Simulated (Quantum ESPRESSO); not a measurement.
# AlCu (F-43m) in Quantum ESPRESSO: reference runs

Aim: a first look at AlCu with PBE, on the cell as given.

Program: Quantum ESPRESSO 7.5. These are calculated values, not measurements. Logs are shortened: lines on timing, memory, paths and dates and some standing lists are left out, and cuts for length are marked.

## 1. Starting point

Symmetry: F-43m, No. 216, cubic system. The conventional cell has a = 4.514 Å, b = 4.514 Å, c = 4.514 Å, α = 90.00°, β = 90.00°, γ = 90.00°. Al (site symmetry -43m) has 4 Cu at 1.95 Å as nearest neighbours. Cu (site symmetry -43m) has 4 Al at 1.95 Å as nearest neighbours.

The cell was built by a generator and needn't be a form met in nature.

## 2. Single point, PBE

Input file pw.in:

```
&CONTROL
  calculation = 'scf'
  prefix = 'pwscf'
  outdir = './tmp'
  pseudo_dir = './pseudo'
  tprnfor = .true.
  tstress = .true.
  disk_io = 'nowf'
/
&SYSTEM
  ibrav = 0
  nat = 2
  ntyp = 2
  ecutwfc = 55
  ecutrho = 440
  nbnd = 13
  occupations = 'smearing'
  smearing = 'fd'
  degauss = 0.00367493
/
&ELECTRONS
  conv_thr = 4d-10
  electron_maxstep = 120
  mixing_beta = 0.5
/
ATOMIC_SPECIES
Al    26.9815 Al.pbe-n-kjpaw_psl.1.0.0.UPF
Cu    63.5460 Cu.paw.z_11.ld1.psl.v1.0.0-low.upf
CELL_PARAMETERS angstrom
   0.0000000000    2.2567672800    2.2567672800
   2.2567672800    0.0000000000    2.2567672800
   2.2567672800    2.2567672800    0.0000000000
ATOMIC_POSITIONS crystal
Al     0.7500000000    0.7500000000    0.7500000000
Cu     0.0000000000    0.0000000000    0.0000000000
K_POINTS automatic
10 10 10 0 0 0
```

Potentials or basis: SSSP 1.3 efficiency PBE.

Started as:

```
> OMP_NUM_THREADS=1 pw.x -in pw.in > pw.out
```

pw.out:

```text
This program is part of the open-source Quantum ESPRESSO suite
     for quantum simulation of materials; please cite
         "P. Giannozzi et al., J. Phys.:Condens. Matter 21 395502 (2009);
         "P. Giannozzi et al., J. Phys.:Condens. Matter 29 465901 (2017);
         "P. Giannozzi et al., J. Chem. Phys. 152 154105 (2020);
     in publications or presentations arising from this work. More details at

     file Al.pbe-n-kjpaw_psl.1.0.0.UPF: wavefunction(s)  3S 3P renormalized
     file Cu.paw.z_11.ld1.psl.v1.0.0-low.upf: wavefunction(s)  4S 3D renormalized
     Message from routine setup:
     using ibrav=0 with symmetry is DISCOURAGED, use correct ibrav instead

     G-vector sticks info
     --------------------
     sticks:   dense  smooth     PW     G-vecs:    dense   smooth      PW
     Sum        1099     559    169                24045     8609    1471

     Using Slab Decomposition

     bravais-lattice index     =            0
     lattice parameter (alat)  =       6.0312  a.u.
     unit-cell volume          =     155.1268 (a.u.)^3
     number of atoms/cell      =            2
     number of atomic types    =            2
     number of electrons       =        14.00
     number of Kohn-Sham states=           13
     kinetic-energy cutoff     =      55.0000  Ry
     charge density cutoff     =     440.0000  Ry
     scf convergence threshold =      4.0E-10
     mixing beta               =       0.5000
     number of iterations used =            8  plain     mixing
     Exchange-correlation= SLA  PW   PBX  PBC
                           (   1   4   3   4   0   0   0)

     celldm(1)=   6.031157  celldm(2)=   0.000000  celldm(3)=   0.000000
     celldm(4)=   0.000000  celldm(5)=   0.000000  celldm(6)=   0.000000

     crystal axes: (cart. coord. in units of alat)
               a(1) = (   0.000000   0.707107   0.707107 )
               a(2) = (   0.707107   0.000000   0.707107 )
               a(3) = (   0.707107   0.707107   0.000000 )

     reciprocal axes: (cart. coord. in units 2 pi/alat)
               b(1) = ( -0.707107  0.707107  0.707107 )
               b(2) = (  0.707107 -0.707107  0.707107 )
               b(3) = (  0.707107  0.707107 -0.707107 )

     PseudoPot. # 1 for Al read from file:
     Al.pbe-n-kjpaw_psl.1.0.0.UPF
     Pseudo is Projector augmented-wave + core cor, Zval =  3.0
     Generated using "atomic" code by A. Dal Corso  v.5.1
     Shape of augmentation charge: PSQ
     Using radial grid of 1135 points,  6 beta functions with:
                l(1) =   0
                l(2) =   0
                l(3) =   1
                l(4) =   1
                l(5) =   2
                l(6) =   2
     Q(r) pseudized with 0 coefficients

     PseudoPot. # 2 for Cu read from file:
     Cu.paw.z_11.ld1.psl.v1.0.0-low.upf
     Pseudo is Projector augmented-wave + core cor, Zval = 11.0
     Generated using &quot;atomic&quot; code by A. Dal Corso  v.6.3MaX
     Shape of augmentation charge: PSQ
     Using radial grid of 1199 points,  6 beta functions with:
                l(1) =   0
                l(2) =   0
                l(3) =   1
                l(4) =   1
                l(5) =   2
                l(6) =   2
     Q(r) pseudized with 0 coefficients

     atomic species   valence    mass     pseudopotential
     Al                3.00    26.98150     Al( 1.00)
     Cu               11.00    63.54600     Cu( 1.00)

     24 Sym. Ops. (no inversion) found

   Cartesian axes

     site n.     atom                  positions (alat units)
         1        Al     tau(   1) = (   1.0606602   1.0606602   1.0606602  )
         2        Cu     tau(   2) = (   0.0000000   0.0000000   0.0000000  )

     number of k points=    47  Fermi-Dirac smearing, width (Ry)=  0.0037
                       cart. coord. in units 2pi/alat
        k(    1) = (   0.0000000   0.0000000   0.0000000), wk =   0.0020000
        k(    2) = (   0.0707107   0.0707107  -0.0707107), wk =   0.0160000
        k(    3) = (   0.1414214   0.1414214  -0.1414214), wk =   0.0160000
        k(    4) = (   0.2121320   0.2121320  -0.2121320), wk =   0.0160000
        k(    5) = (   0.2828427   0.2828427  -0.2828427), wk =   0.0160000
        k(    6) = (  -0.3535534  -0.3535534   0.3535534), wk =   0.0080000
[... 39 lines left out ...]
        k(   46) = (  -0.0707107  -0.3535534   0.6363961), wk =   0.0480000
        k(   47) = (  -0.7071068   0.2828427   0.0000000), wk =   0.0240000

     Dense  grid:    24045 G-vectors     FFT dimensions: (  45,  45,  45)

     Smooth grid:     8609 G-vectors     FFT dimensions: (  30,  30,  30)

     Initial potential from superposition of free atoms

     starting charge      13.9975, renormalised to      14.0000
     Starting wfcs are   13 randomized atomic wfcs

     Self-consistent Calculation

     iteration #  1     ecut=    55.00 Ry     beta= 0.50
     Davidson diagonalization with overlap
     ethr =  1.00E-02,  avg # of iterations =  5.6

     Threshold (ethr) on eigenvalues was too large:
     Diagonalizing with lowered threshold

     Davidson diagonalization with overlap
     ethr =  7.57E-04,  avg # of iterations =  1.1

     total energy              =    -252.15210131 Ry
     estimated scf accuracy    <       0.10829128 Ry

     iteration #  2     ecut=    55.00 Ry     beta= 0.50
     Davidson diagonalization with overlap
     ethr =  7.74E-04,  avg # of iterations =  2.1

     total energy              =    -252.18143186 Ry
     estimated scf accuracy    <       0.15329721 Ry

     iteration #  3     ecut=    55.00 Ry     beta= 0.50
     Davidson diagonalization with overlap
     ethr =  7.74E-04,  avg # of iterations =  2.0

     total energy              =    -252.20319536 Ry
     estimated scf accuracy    <       0.00180607 Ry

     iteration #  4     ecut=    55.00 Ry     beta= 0.50
     Davidson diagonalization with overlap
     ethr =  1.29E-05,  avg # of iterations =  4.7

     total energy              =    -252.20359036 Ry
     estimated scf accuracy    <       0.00119623 Ry

     iteration #  5     ecut=    55.00 Ry     beta= 0.50
     Davidson diagonalization with overlap
     ethr =  8.54E-06,  avg # of iterations =  1.2

     total energy              =    -252.20370471 Ry
     estimated scf accuracy    <       0.00004759 Ry

     iteration #  6     ecut=    55.00 Ry     beta= 0.50
     Davidson diagonalization with overlap
     ethr =  3.40E-07,  avg # of iterations =  2.9

     total energy              =    -252.20371403 Ry
     estimated scf accuracy    <       0.00000017 Ry

     iteration #  7     ecut=    55.00 Ry     beta= 0.50
     Davidson diagonalization with overlap
     ethr =  1.20E-09,  avg # of iterations =  3.9

     total energy              =    -252.20371423 Ry
     estimated scf accuracy    <       0.00000025 Ry

     iteration #  8     ecut=    55.00 Ry     beta= 0.50
     Davidson diagonalization with overlap
     ethr =  1.20E-09,  avg # of iterations =  2.0

     total energy              =    -252.20371429 Ry
     estimated scf accuracy    <       0.00000002 Ry

     iteration #  9     ecut=    55.00 Ry     beta= 0.50
     Davidson diagonalization with overlap
     ethr =  1.73E-10,  avg # of iterations =  1.1

     total energy              =    -252.20371429 Ry
     estimated scf accuracy    <          2.0E-09 Ry

     iteration # 10     ecut=    55.00 Ry     beta= 0.50
     Davidson diagonalization with overlap
     ethr =  1.43E-11,  avg # of iterations =  2.1

     End of self-consistent calculation

          k = 0.0000 0.0000 0.0000 (  1067 PWs)   bands (ev):

     0.9773   6.7741   6.7741   6.7741   7.4006   7.4006  20.5158  20.5158
    20.5158  23.1718  23.1718  23.1718  27.7441

          k = 0.0707 0.0707-0.0707 (  1052 PWs)   bands (ev):

     1.2007   6.7494   6.8064   6.8064   7.3911   7.3911  18.5041  20.1681
    20.1681  23.6789  23.6789  23.9041  27.0186

          k = 0.1414 0.1414-0.1414 (  1065 PWs)   bands (ev):

     1.8592   6.6884   6.8703   6.8703   7.3912   7.3912  15.4428  19.5632
    19.5632  23.9562  23.9986  23.9986  26.4199

          k = 0.2121 0.2121-0.2121 (  1071 PWs)   bands (ev):

     2.9055   6.6280   6.8947   6.8947   7.4570   7.4570  12.5184  19.0376
    19.0376  23.1115  23.1115  23.5823  26.4307

          k = 0.2828 0.2828-0.2828 (  1065 PWs)   bands (ev):

     4.1714   6.6370   6.8748   6.8748   7.5595   7.5595  10.0360  18.6816
    18.6816  22.3772  22.3772  23.2236  26.1221

          k =-0.3536-0.3536 0.3536 (  1068 PWs)   bands (ev):

     4.9196   6.7678   6.8611   6.8611   7.6073   7.6073   8.7484  18.5531
    18.5531  22.1215  22.1215  23.0821  26.0237

          k = 0.1414-0.0000 0.0000 (  1054 PWs)   bands (ev):

     1.2750   6.7241   6.8290   6.8290   7.3344   7.4357  19.1216  19.1216
    19.8376  22.4091  24.7885  24.7885  24.9064

          k = 0.2121 0.0707-0.0707 (  1054 PWs)   bands (ev):

     1.7881   6.6667   6.8919   6.8972   7.2832   7.4685  16.5543  18.2725
    19.8604  22.0774  23.6794  25.4742  25.7019

          k = 0.2828 0.1414-0.1414 (  1065 PWs)   bands (ev):

     2.7071   6.6046   6.9040   6.9449   7.3398   7.5251  13.5916  17.7262
    19.2026  21.3258  24.7067  25.0016  25.5341

          k = 0.3536 0.2121-0.2121 (  1066 PWs)   bands (ev):
[... 74 lines left out ...]
          k =-0.1414-0.5657 0.5657 (  1068 PWs)   bands (ev):

     5.3645   6.2714   6.8955   7.3219   7.6668   8.1718  11.1218  13.1513
    15.2554  19.2804  23.1221  27.6580  29.9002

          k =-0.0707-0.4950 0.4950 (  1066 PWs)   bands (ev):

     5.8744   6.2371   6.8614   7.3116   7.5338   9.0336   9.7525  12.1482
    15.8344  19.6523  25.6432  26.9888  29.3580

          k =-0.0000-0.4243 0.4243 (  1077 PWs)   bands (ev):

     5.4042   6.4864   6.7121   7.2823   7.3522   8.1870  11.4169  11.7644
    16.8497  20.2654  26.3643  27.2093  27.9900

          k = 0.5657-0.0000 0.0000 (  1070 PWs)   bands (ev):

     4.9992   6.2255   7.3504   7.4481   7.4481   7.7385  12.2802  14.5632
    14.5632  18.0308  20.2203  30.2150  31.6337

          k =-0.0707-0.6364 0.6364 (  1070 PWs)   bands (ev):

     5.5398   6.1551   7.2787   7.4977   7.7276   8.2877  10.8840  13.2523
    14.4629  18.5467  20.8102  29.7795  31.8571

          k = 0.0000-0.5657 0.5657 (  1073 PWs)   bands (ev):

     5.9122   6.1056   7.0782   7.4770   7.6093   9.5782   9.9011  11.5815
    14.9136  19.0979  22.9087  28.8667  30.5000

          k =-0.7071 0.0000 0.0000 (  1090 PWs)   bands (ev):

     5.5982   6.1036   7.5487   7.5487   7.7748   8.4742  10.0813  14.1783
    14.1783  17.8489  20.0271  30.5512  32.7001

          k = 0.2828 0.1414 0.0000 (  1066 PWs)   bands (ev):

     2.4321   6.6016   6.9144   6.9949   7.2414   7.5370  15.4772  16.2265
    19.5442  21.4961  23.1225  25.5148  26.8274

          k = 0.3536 0.2121-0.0707 (  1069 PWs)   bands (ev):

     3.4485   6.5515   6.8404   7.0619   7.3353   7.6465  12.9330  15.5416
    18.2460  21.5509  23.8944  24.9516  27.1398

          k =-0.2828-0.4243 0.5657 (  1067 PWs)   bands (ev):

     4.6545   6.5160   6.7687   7.0545   7.5177   7.8435  10.4654  15.4930
    17.0504  21.4113  23.5599  26.4485  27.3961

          k =-0.2121-0.3536 0.4950 (  1074 PWs)   bands (ev):

     5.3419   6.4691   6.7900   7.0447   7.5729   8.4018   8.8658  15.6673
    16.4444  21.3554  23.3215  26.8613  28.6963

          k = 0.4243 0.1414-0.0000 (  1060 PWs)   bands (ev):

     3.7726   6.4462   6.8704   7.2203   7.3494   7.6665  13.9600  14.7386
    16.2877  20.3079  22.0096  26.7390  29.4226

          k =-0.2121-0.4950 0.6364 (  1061 PWs)   bands (ev):

     4.8451   6.4002   6.7648   7.2682   7.5545   7.8832  11.7415  14.1769
    15.1011  20.8075  23.4429  25.8398  29.6850

          k =-0.1414-0.4243 0.5657 (  1073 PWs)   bands (ev):

     5.6796   6.3312   6.7616   7.2523   7.5555   8.6791   9.7028  13.5917
    14.9661  21.0871  24.7582  26.1774  28.7896

          k =-0.0707-0.3536 0.4950 (  1075 PWs)   bands (ev):

     5.4865   6.4491   6.6957   7.2511   7.4604   8.2982  10.4499  13.0196
    15.6970  21.5656  24.4811  26.6495  28.3503

          k = 0.0000-0.2828 0.4243 (  1065 PWs)   bands (ev):

     4.4870   6.5440   6.6978   7.2346   7.3290   7.8445  12.4062  13.1742
    16.8571  22.1448  24.0208  24.9329  28.8078

          k =-0.1414-0.5657 0.7071 (  1067 PWs)   bands (ev):

     5.1988   6.2617   6.9737   7.4468   7.6458   7.9326  12.1708  13.7251
    13.8333  19.6848  21.3741  28.2071  31.2172

          k =-0.0707-0.4950 0.6364 (  1077 PWs)   bands (ev):

     5.8312   6.2017   6.9322   7.4641   7.5828   8.9290  10.7352  12.0819
    13.9173  20.4454  23.0626  27.4726  29.4643

          k =-0.0000-0.4243 0.5657 (  1084 PWs)   bands (ev):

     6.0035   6.2395   6.8293   7.4062   7.4653   9.1605  10.7078  11.1038
    14.6051  20.9591  25.5134  26.9638  27.1343

          k =-0.7071 0.1414 0.0000 (  1068 PWs)   bands (ev):

     5.7642   6.1260   7.2027   7.5457   7.6763   9.1103  10.0558  13.2753
    13.3586  19.4866  21.1642  29.4309  30.5233

          k =-0.1414-0.4243 0.7071 (  1068 PWs)   bands (ev):

     5.6677   6.3669   6.7110   7.4358   7.4687   8.4777  11.5258  12.1911
    13.8159  22.4986  23.6994  25.2535  28.9658

          k =-0.0707-0.3536 0.6364 (  1072 PWs)   bands (ev):

     6.0423   6.2855   6.7644   7.3646   7.5114   9.3973  10.2900  12.0670
    13.2089  22.8419  24.4290  26.0168  26.7840

          k =-0.7071 0.2828 0.0000 (  1066 PWs)   bands (ev):

     6.1209   6.1763   6.8705   7.4066   7.5587  10.0032  10.3118  11.8303
    12.3707  22.5229  23.5486  26.8751  26.8865

     the Fermi energy is    13.0546 ev

!    total energy              =    -252.20371429 Ry
     total all-electron energy =     -3795.226262 Ry
     estimated scf accuracy    <          1.0E-10 Ry
     smearing contrib. (-TS)   =      -0.00050024 Ry
     internal energy E=F+TS    =    -252.20321405 Ry

     The total energy is F=E-TS. E is the sum of the following terms:
     one-electron contribution =     -43.71466862 Ry
     hartree contribution      =      39.92735108 Ry
     xc contribution           =     -47.65229435 Ry
     ewald contribution        =     -76.08555014 Ry
     one-center paw contrib.   =    -124.67805203 Ry

     convergence has been achieved in  10 iterations

     Forces acting on atoms (cartesian axes, Ry/au):

     atom    1 type  1   force =     0.00000000   -0.00000000   -0.00000000
     atom    2 type  2   force =    -0.00000000    0.00000000    0.00000000

     Total force =     0.000000     Total SCF correction =     0.000000

     Computing stress (Cartesian axis) and pressure

          total   stress  (Ry/bohr**3)                   (kbar)     P=     1156.53
   0.00786193  -0.00000000  -0.00000000         1156.53       -0.00       -0.00
  -0.00000000   0.00786193  -0.00000000           -0.00     1156.53       -0.00
  -0.00000000  -0.00000000   0.00786193           -0.00       -0.00     1156.53

=------------------------------------------------------------------------------=
   JOB DONE.
=------------------------------------------------------------------------------=
```

It took 18 s on 1 thread of Intel Xeon Platinum 8488C (Sapphire Rapids), shared host; peak memory 0.13 GiB.

Results:

| Property | Result |
| --- | --- |
| Free energy | -3431.4063 eV |
| Pressure | 115.7 GPa |
| Band gap on the k mesh | none (metal or under the smearing width) |

Caveat: the pressure on the cell as given is tens of GPa.
